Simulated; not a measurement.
# LaI2 (MoSi2 type): zero-pressure volume and bulk modulus with PBE + D3(BJ), part 3 of 3

Aim: take the cell of LaI2 (MoSi2 type) to zero pressure with PBE + D3(BJ), then fit an equation of state.

DFT PBE + D3(BJ), scalar-relativistic, plane waves, PAW.

## (9) Volume × 1.04 of the new zero

The input, input.yaml:

```yaml
crystal:
  lattice:
    - [-1.9719267789, 1.9719267789, 6.9610390532]
    - [1.9719267789, -1.9719267789, 6.9610390532]
    - [1.9719267789, 1.9719267789, -6.9610390532]
  atoms:
    - { symbol: La, position: [0.0, 0.0, 0.0] }
    - { symbol: I, position: [0.3638564152, 0.3638564152, 0.0] }
    - { symbol: I, position: [0.6361435848, 0.6361435848, 0.0] }
basis:
  ecutwfc: 420
  ecutrho_ratio: 4
kpoints:
  mp_grid: { grid: [8, 8, 8] }
hamiltonian:
  xc: pbe
  dispersion: d3bj
scf:
  occupations: { method: gaussian, width: 0.05 }
output:
  forces: true
  stress: true
  eigenvalues: true
relax:
  f_tol: 0.01
  max_steps: 40
  cell: { stress_tol: 0.1, fix: [volume] }
```

Command:

```sh
$ dft run input.yaml --threads 4 --pin off --max-ram 6144MiB --backend cpu --events-out ev --progress --plain --runs-dir out
```

Output:

```text
Warning: RAYON_NUM_THREADS=4 ignored (pool sized by the plan → 4); use --threads N
basis.fft_grid_basis auto: the FFT boxes are laid along the combinations [[1, 0, 1], [0, 1, 1], [0, 0, 1]] of the cell's own vectors, 3.944, 3.944 and 7.499 Å long. The dense box has 27×27×54 points. Along the cell's own vectors, as sized, it would have 54×54×54, 4.00 times as many. Of the 16 symmetry operations that the crystal satisfies within crystal.symmetry.tolerance (time reversal apart; of a slab, those that keep its plane) the dense box along the cell's own vectors carries 16, and the one as laid loses 12 of those. basis.fft_grid_basis: typed keeps the cell's own vectors: state it where this run's energies or levels are differenced outside the engine with another run's, or held beside a run that keeps those vectors.
Engine: dft, aarch64-unknown-linux-gnu
Pseudopotentials: kind: paw
Pseudopotential: La, paw, valence charge 11, recommended cutoff 420 eV (normal), La.paw
Pseudopotential: I, paw, valence charge 17, recommended cutoff 420 eV (normal), I.paw
Functional definition: PBE
  parameter kappa = 0.804
  parameter beta = 0.06672455060314922
  exchange = pbe_x(kappa = kappa, mu = beta*pi^2/3)
  correlation = pbe_c(beta = beta)
Crystal: 3 atoms, lattice volume = 108.272 Å³
Basis set: ecut = 420 eV, 2147 PW (Γ), FFT grids on a1+a3, a2+a3, a3, exchange–correlation on 54×54×108 points (8 copies of the dense FFT grid, shifted against one another)
Bands: 27, of which v1, the nominal top of the filled ones, is band 23 counted from 1 (22 counted from 0)
Symmetry: 16 space group operations
Space group: I4/mmm (ITA 139), of the structure as read, at distance tolerance 4.8e-5 Å
k-points: 59 of 512
Non-local potential: La, projectors of the file, l = 0: 3, l = 1: 2, l = 2: 2, l = 3: 3
Non-local potential: I, projectors of the file, l = 0: 2, l = 1: 2, l = 2: 2, l = 3: 2
PAW form: soft (Blöchl's): semilocal exchange-correlation on the pseudo side does not see the compensation charge
PAW one-centre angular grid: La, 590 points (default); XC on 64 Gauss nodes
PAW one-centre angular grid: I, 590 points (default); XC on 64 Gauss nodes
Initial density: superposition of atomic densities (neutral atoms: chi_scale 0, normalization atom), corrected by the library's trained network
Initial wavefunctions: pseudopotential atomic-orbital guess
Functional: x = pbe(κ = 0.804, μ = 0.2195149727645171), c = pbe(β = 0.06672455060314922)
SCF iter   1: F=—  HF=-21281.307637 eV  |F-HF|=—  |Δ(HF+E_count)|=         —  Δρ=4.13e-3  dr2=7.03e-2  ethr=1.77e-3  ⟨swp⟩=6.5  Hψ=6628  notcnv=0
preconditioner: auto → LDOS  [metal: Δε(μ)=0.034 eV  Ē_g=7.168 eV  σ=0.050 eV  W_gap=0.36  n_scr=24 (ndim 8)  ℏωp=14.7 eV  f_vac=0.032  D(μ)=1.87/eV (n_scr^D=10)  β→1.0]
SCF iter   2: F=—  HF=-21281.297138 eV  |F-HF|=—  |Δ(HF+E_count)|=   1.05e-2  Δρ=2.92e-3  dr2=2.14e-2  ethr=1.56e-4  ⟨swp⟩=3.7  Hψ=3564  notcnv=0  defer=15
SCF iter   3: F=—  HF=-21281.294738 eV  |F-HF|=—  |Δ(HF+E_count)|=   2.40e-3  Δρ=1.37e-3  dr2=5.80e-3  ethr=4.76e-5  ⟨swp⟩=2.7  Hψ=3048  notcnv=0  defer=15
SCF iter   4: F=—  HF=-21281.294007 eV  |F-HF|=—  |Δ(HF+E_count)|=   7.31e-4  Δρ=5.35e-4  dr2=6.24e-4  ethr=1.29e-5  ⟨swp⟩=2.2  Hψ=2667  notcnv=0  defer=15
SCF iter   5: F=—  HF=-21281.293905 eV  |F-HF|=—  |Δ(HF+E_count)|=   1.02e-4  Δρ=1.40e-4  dr2=3.21e-5  ethr=1.39e-6  ⟨swp⟩=3.0  Hψ=2939  notcnv=0  defer=15
SCF iter   6: F=—  HF=-21281.293925 eV  |F-HF|=—  |Δ(HF+E_count)|=   1.94e-5  Δρ=3.54e-5  dr2=1.46e-6  ethr=7.13e-8  ⟨swp⟩=2.2  Hψ=2263  notcnv=0  defer=14
SCF iter   7: F=-21281.293926 eV  HF=-21281.293926 eV  |F-HF|=9.42e-8  |Δ(HF+E_count)|=   1.01e-6  Δρ=8.04e-6  dr2=4.26e-8  ethr=2.22e-10  ⟨swp⟩=7.3  Hψ=8995  notcnv=0
SCF 1 converged in 7 iterations: F = -21281.293926 eV  dr2 = 4.26e-8
relax step   1: F+E_penalty+E_count = -21281.29392578 eV  Δ(F+E_penalty+E_count) = +0.000e0 eV  max|allowed force component| = 8.427e-2 eV/Å  Δτ_max = 0.0000 Å  P = -1.157 GPa  Ω = 108.272 Å³  fix = [volume]  reactions: volume -1.157 GPa  (7 SCF iters, dr2 threshold 1.00e-7 eV, accepted)
Basis set: ecut = 420 eV, 2155 PW (Γ), FFT grids on a1+a3, a2+a3, a3, exchange–correlation on 54×54×108 points (8 copies of the dense FFT grid, shifted against one another)
Initial density: handed on by an earlier stage of this run
Initial wavefunctions: those handed on with the density
iter 1 solved again at ethr=4.64e-6 eV; its pass at ethr=3.10e-3 eV (dr2=2.09e-3 eV) is discarded
SCF iter   1: F=—  HF=-21281.296880 eV  |F-HF|=—  |Δ(HF+E_count)|=         —  Δρ=1.18e-3  dr2=2.25e-3  ethr=4.64e-6  ⟨swp⟩=2.7  Hψ=10635  notcnv=0
preconditioner: auto → LDOS  [metal: Δε(μ)=0.018 eV  Ē_g=7.027 eV  σ=0.050 eV  W_gap=0.20  n_scr=24 (ndim 8)  ℏωp=14.7 eV  f_vac=0.033  D(μ)=2.11/eV (n_scr^D=12)  β→1.0]
SCF iter   2: F=—  HF=-21281.297262 eV  |F-HF|=—  |Δ(HF+E_count)|=   3.82e-4  Δρ=1.28e-3  dr2=3.70e-3  ethr=4.64e-6  ⟨swp⟩=3.0  Hψ=3214  notcnv=0
SCF iter   3: F=—  HF=-21281.296240 eV  |F-HF|=—  |Δ(HF+E_count)|=   1.02e-3  Δρ=1.83e-4  dr2=4.46e-5  ethr=4.64e-6  ⟨swp⟩=2.0  Hψ=2919  notcnv=0
SCF iter   4: F=—  HF=-21281.296239 eV  |F-HF|=—  |Δ(HF+E_count)|=   1.24e-6  Δρ=1.78e-5  dr2=7.21e-7  ethr=9.90e-8  ⟨swp⟩=2.0  Hψ=2687  notcnv=0
SCF iter   5: F=-21281.296239 eV  HF=-21281.296239 eV  |F-HF|=4.28e-9  |Δ(HF+E_count)|=   3.66e-8  Δρ=7.66e-6  dr2=6.02e-8  ethr=6.67e-10  ⟨swp⟩=8.1  Hψ=7995  notcnv=0
SCF 2 converged in 5 iterations: F = -21281.296239 eV  dr2 = 6.02e-8
relax step   2: F+E_penalty+E_count = -21281.29623924 eV  Δ(F+E_penalty+E_count) = -2.313e-3 eV  max|allowed force component| = 3.267e-2 eV/Å  Δτ_max = 0.0248 Å  P = -0.775 GPa  Ω = 108.272 Å³  energy of the carried Pulay correction = +5.811e-18 eV  fix = [volume]  reactions: volume -0.775 GPa  (5 SCF iters, dr2 threshold 3.00e-7 eV, accepted)
iter 1 solved again at ethr=1.92e-7 eV; its pass at ethr=3.10e-3 eV (dr2=8.62e-5 eV) is discarded
SCF iter   1: F=—  HF=-21281.296770 eV  |F-HF|=—  |Δ(HF+E_count)|=         —  Δρ=1.72e-4  dr2=8.33e-5  ethr=1.92e-7  ⟨swp⟩=3.1  Hψ=11270  notcnv=0
preconditioner: auto → LDOS  [metal: Δε(μ)=0.020 eV  Ē_g=7.033 eV  σ=0.050 eV  W_gap=0.23  n_scr=24 (ndim 8)  ℏωp=14.7 eV  f_vac=0.032  D(μ)=2.10/eV (n_scr^D=12)  β→1.0]
SCF iter   2: F=—  HF=-21281.296776 eV  |F-HF|=—  |Δ(HF+E_count)|=   5.31e-6  Δρ=1.59e-4  dr2=6.60e-5  ethr=1.85e-7  ⟨swp⟩=2.8  Hψ=3095  notcnv=0
SCF iter   3: F=—  HF=-21281.296758 eV  |F-HF|=—  |Δ(HF+E_count)|=   1.76e-5  Δρ=3.54e-5  dr2=2.25e-6  ethr=1.47e-7  ⟨swp⟩=2.0  Hψ=2689  notcnv=0
SCF iter   4: F=—  HF=-21281.296758 eV  |F-HF|=—  |Δ(HF+E_count)|=   3.07e-7  Δρ=9.96e-6  dr2=1.39e-7  ethr=5.00e-9  ⟨swp⟩=2.0  Hψ=2674  notcnv=0
SCF iter   5: F=-21281.296758 eV  HF=-21281.296758 eV  |F-HF|=5.22e-9  |Δ(HF+E_count)|=   4.23e-8  Δρ=3.09e-6  dr2=1.74e-8  ethr=2.94e-10  ⟨swp⟩=5.6  Hψ=6705  notcnv=0
SCF 3 converged in 5 iterations: F = -21281.296758 eV  dr2 = 1.74e-8
relax step   3: F+E_penalty+E_count = -21281.29675777 eV  Δ(F+E_penalty+E_count) = -5.185e-4 eV  max|allowed force component| = 6.328e-3 eV/Å  Δτ_max = 0.0015 Å  P = -0.768 GPa  Ω = 108.272 Å³  energy of the carried Pulay correction = +5.811e-18 eV  fix = [volume]  reactions: volume -0.768 GPa  (5 SCF iters, dr2 threshold 1.33e-7 eV, accepted)
Initial wavefunctions: pseudopotential atomic-orbital guess (no wavefunctions were taken with the density)
iter 1 solved again at ethr=6.39e-8 eV; its pass at ethr=3.10e-3 eV (dr2=2.87e-5 eV) is discarded
SCF iter   1: F=—  HF=-21281.294812 eV  |F-HF|=—  |Δ(HF+E_count)|=         —  Δρ=2.79e-4  dr2=2.01e-6  ethr=6.39e-8  ⟨swp⟩=4.2  Hψ=12230  notcnv=0
preconditioner: auto → LDOS  [metal: Δε(μ)=0.021 eV  Ē_g=7.031 eV  σ=0.050 eV  W_gap=0.23  n_scr=24 (ndim 8)  ℏωp=14.7 eV  f_vac=0.033  D(μ)=2.10/eV (n_scr^D=12)  β→1.0]
SCF iter   2: F=—  HF=-21281.296757 eV  |F-HF|=—  |Δ(HF+E_count)|=   1.94e-3  Δρ=9.11e-6  dr2=3.50e-7  ethr=4.47e-9  ⟨swp⟩=2.4  Hψ=2384  notcnv=0
SCF iter   3: F=—  HF=-21281.296757 eV  |F-HF|=—  |Δ(HF+E_count)|=   5.43e-8  Δρ=6.88e-6  dr2=9.49e-8  ethr=7.77e-10  ⟨swp⟩=2.1  Hψ=2710  notcnv=0
SCF iter   4: F=—  HF=-21281.296757 eV  |F-HF|=—  |Δ(HF+E_count)|=   4.91e-8  Δρ=1.76e-6  dr2=2.56e-9  ethr=2.11e-10  ⟨swp⟩=2.0  Hψ=2911  notcnv=0
SCF iter   5: F=—  HF=-21281.296757 eV  |F-HF|=—  |Δ(HF+E_count)|=   1.34e-9  Δρ=4.17e-7  dr2=3.15e-10  ethr=5.68e-12  ⟨swp⟩=2.0  Hψ=2928  notcnv=0
SCF iter   6: F=-21281.296757 eV  HF=-21281.296757 eV  |F-HF|=7.28e-12  |Δ(HF+E_count)|=  4.37e-10  Δρ=1.72e-7  dr2=8.94e-11  ethr=1.00e-12  ⟨swp⟩=5.1  Hψ=6316  notcnv=0
SCF 4 converged in 6 iterations: F = -21281.296757 eV  dr2 = 8.94e-11
relax step   4: F+E_penalty+E_count = -21281.29675677 eV  Δ(F+E_penalty+E_count) = +9.937e-7 eV  max|allowed force component| = 6.338e-3 eV/Å  Δτ_max = 0.0000 Å  P = -0.768 GPa  Ω = 108.272 Å³  fix = [volume]  reactions: volume -0.768 GPa  stress off target by 6.68e-2 GPa on what of the cell is left free  SCF on the basis re-selected at this cell (its energy is not comparable with the rows above)  (6 SCF iters)
basis re-selected at this cell: Δ(F+E_penalty+E_count) = +9.937e-7 eV, ΔP = -0.000 GPa vs the last step (what re-selecting the basis moved, of the pressure what is left beyond the Pulay correction that the steps carried, after the strain that the cell walked since its last selection, with what the two solves' SCF thresholds leave and, on support functions, any second-order correction that the steps lacked; it is no measure of the basis error at this ecutwfc). This SCF's stress stands 6.68e-2 GPa from its target on what of the cell is left free (relax.cell.stress_tol is 1.00e-1 GPa) and its largest allowed force component is 6.34e-3 eV/Å (relax.f_tol is 1.00e-2 eV/Å): within both
SCF converged after 6 iterations
Free energy (F): -21281.296757 eV
Harris-Foulkes:  -21281.296757 eV  (|F-HF|=7.28e-12)
Internal energy: -21281.294130 eV  (E = F + TS)
E sigma→0 (E₀):  -21281.295444 eV
Entropy (-TS):   -0.002626 eV (-0.875 meV/atom)
Fermi energy:    9.929459 eV
--- Per-component energies (eV) ---
  E_band       = -751.154595
  E_kinetic    = 570.914194
  E_local      = -4192.249909  (includes V_loc(G=0)·N_el)
  E_nonlocal   = -85.521935
  E_hartree    = 2129.688776
  E_xc         = -396.170865
  E_vxc        = -405.819788  (∫ρ·V_xc dr)
  E_paw        = -15049.688461  (= ΣΔE_a)
  E_vpaw       = -897.854537  (= ΣTr[D̂ρ^β])
  E_aug_tail   = -0.000036  (compensation charges beyond the density's cutoff)
  E_ewald      = -4257.133249
  E_disp       = -1.132646  (pairwise vdW)
  E_smearing   = -0.002626  (= −TS)
  E_closure    = -0.000000  (closes the sum)
  Σ components = -21281.296757   (vs F -21281.296757, Δ=0.00e0)
--- Forces (eV/Å), atoms counted from 1 ---
  atom   1  La    -0.00000000    -0.00000000     0.00000000
  atom   2  I     -0.00000000    -0.00000000    -0.00633779
  atom   3  I      0.00000000     0.00000000     0.00633779
  max |Σ_I F_I| component: 8.67e-19 eV/Å
--- Stress (GPa, compression-positive) ---
       -0.801583       0.000000       0.000000
        0.000000      -0.801583      -0.000000
        0.000000      -0.000000      -0.701456
  P = ⅓ Tr σ = -0.7682 GPa (-7.682 kbar)
--- Band table (eV; the first three rows and the last of 59) ---
  k-point 0: bands = ["-36.2377", "-36.2376", "-36.2346", "-36.2346", "-36.2261", "-36.2261", "-36.2260", "-36.2260", "-36.2236", "-36.2218", "-23.6623", "-7.6936", "-7.1012", "-7.1012", "-4.4995", "-3.6085", "4.0956", "6.6932", "6.6932", "7.2804", "7.2804", "7.4703", "8.7358", "10.6803", "10.8863", "10.9870", "10.9870"]
  k-point 1: bands = ["-36.2378", "-36.2377", "-36.2342", "-36.2342", "-36.2262", "-36.2261", "-36.2260", "-36.2260", "-36.2234", "-36.2217", "-23.6503", "-7.6341", "-7.2487", "-7.1727", "-4.2722", "-3.6374", "4.3867", "6.2166", "6.4353", "6.6569", "6.7955", "7.3402", "9.4690", "10.8184", "10.8557", "10.9545", "10.9933"]
  k-point 2: bands = ["-36.2381", "-36.2380", "-36.2331", "-36.2331", "-36.2265", "-36.2262", "-36.2262", "-36.2260", "-36.2231", "-36.2213", "-23.6218", "-7.5079", "-7.4703", "-7.3404", "-3.9043", "-3.6388", "4.7099", "5.3556", "5.6549", "6.1024", "6.1672", "7.2910", "10.5058", "10.6193", "10.9317", "10.9645", "11.0386"]
  k-point 58: bands = ["-36.2377", "-36.2376", "-36.2346", "-36.2345", "-36.2264", "-36.2264", "-36.2257", "-36.2257", "-36.2236", "-36.2218", "-23.6623", "-7.7052", "-7.1013", "-7.1013", "-4.2644", "-3.8771", "5.0674", "5.9222", "6.9591", "6.9591", "6.9892", "6.9892", "8.7193", "10.4744", "10.6994", "10.9785", "10.9785"]
--- Relaxed structure (3 steps of the walk, 3 accepted, 1 SCFs on fresh bases) ---
  F+E_penalty+E_count = -21281.29675677 eV   max|allowed force component| = 6.338e-3 eV/Å   (the final SCF, on the basis selected at the relaxed cell)
  cell:  # Å, volume = 108.2719 Å³
    - [-1.964138650254867, 1.964138650254867, 7.016351798299457]
    - [1.964138650254867, -1.964138650254867, 7.016351798299457]
    - [1.964138650254867, 1.964138650254867, -7.016351798299457]
  atoms:
    - { symbol: La, position: [8.306822505084458e-20, 8.306822505084458e-20, 0.0] }
    - { symbol: I, position: [0.365527956817592, 0.365527956817592, -6.54336503491704e-36] }
    - { symbol: I, position: [0.634472043182408, 0.634472043182408, -1.1357769236414082e-35] }
```

Run time: 10 s. Hardware: 4 threads of Arm Neoverse V2, shared host; peak memory 0.52 GiB.

The steps of the relaxation:

| step | energy from step 1 (meV/atom) | largest force component (eV/Å) | pressure (GPa) | volume (Å³/atom) |
| --- | --- | --- | --- | --- |
| 1 | 0.0 | 0.084 | -1.16 | 36.091 |
| 2 | -0.8 | 0.033 | -0.77 | 36.091 |
| 3 | -0.9 | 0.006 | -0.77 | 36.091 |
| 4 | -0.9 | 0.006 | -0.77 | 36.091 |

Step 1 is the start. Step 4 repeats the geometry before it on a plane-wave basis chosen anew for the final cell, which leaves the energy as it was. The run keeps the 16 symmetry operations that it found, so it can't reach a distortion that breaks them.

Result: volume 36.091 Å³/atom, pressure -0.77 GPa, metallic.

## (10) Energy and pressure against volume

Energies have the smearing extrapolated to zero and count from the lowest point.

| volume (Å³/atom) | energy (meV/atom) | pressure (GPa) |
| --- | --- | --- |
| 33.314 | 4.53 | 1.12 |
| 34.008 | 1.07 | 0.52 |
| 34.703 | 0.00 | 0.00 |
| 35.397 | 0.97 | -0.44 |
| 36.091 | 3.56 | -0.77 |

volume (Å³/atom), energy (meV/atom) and a bar:
```
    33.31        4.5 ##############################
    34.01        1.1 #######
    34.70        0.0 
    35.40        1.0 ######
    36.09        3.6 ########################
```

## (11) Summary of results

The summary covers parts 1 to 3.

| quantity | value |
| --- | --- |
| V0 | 34.696 Å³/atom |
| B0 | 23 GPa |
| gap on the mesh | none (metal) |
| dispersion energy | -394 meV/atom |
| time in all | 75 s |

PBE + D3(BJ) puts the minimum at 34.70 Å³/atom, -3.1 % from the cell given, which stood at 1.3 GPa under PBE, with a bulk modulus of 23 GPa. Spin polarisation wasn't allowed in this run.
